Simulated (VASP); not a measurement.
Set up this calculation in VASP 6.6.1, as the native input.

```yaml
Task: single point
Functional: LDA
Potentials_or_basis: VASP PAW LDA potentials, release 64 (Ga_d, Sb)
Cutoff: 520 eV
k_mesh: 10 × 10 × 10
Occupations: gaussian, width 0.01 eV
Spin: no spin polarisation
Dipole_correction: no
Further_INCAR_settings: ALGO = Fast; EDIFF = 1e-07; NBANDS = 16
```

The structure of GaSb lies in POSCAR:

```
GaSb
1.0
    0.0241968766      3.0185603497      2.9943634731
    3.0185603497      0.0241968766      2.9943634731
    3.0427572262      3.0427572262     -0.0000000001
Ga Sb
1 1
Direct
    0.0012413148      0.0012413148     -0.0012413148
    0.2487586852      0.2487586852      0.2512413148
```

The cell was built by a generator and isn't the measured one.

The input as run:

INCAR

```
PREC = Accurate ; ENCUT = 520
EDIFF = 1E-7 ; ISMEAR = 0
SIGMA = 0.01 ; LREAL = False
LASPH = True ; NELM = 100
ALGO = Fast ; ISIF = 2
LWAVE = False ; LCHARG = True
GGA = CA ; LELF = True
LVHAR = True ; NBANDS = 16
```

KPOINTS

```
regular mesh
0
Gamma
  10 10 10
```

Potentials or basis: VASP PAW LDA potentials, release 64 (Ga_d, Sb).

The run is started by

```sh
$ cat potpaw_LDA.64/Ga_d/POTCAR potpaw_LDA.64/Sb/POTCAR > POTCAR
$ mpirun -np 1 vasp_std > vasp.out
```

It gave:

```yaml
Pressure: 1.0 GPa
Band_gap_on_the_k_mesh: 0.17 eV, direct
```

Caveat: spin-orbit coupling is left out, which moves the levels of the heavy elements.

Run time: 49 s on 1 thread of Intel(R) Xeon(R) 6975P-C (Granite Rapids) (shared host), peak memory 0.27 GiB.
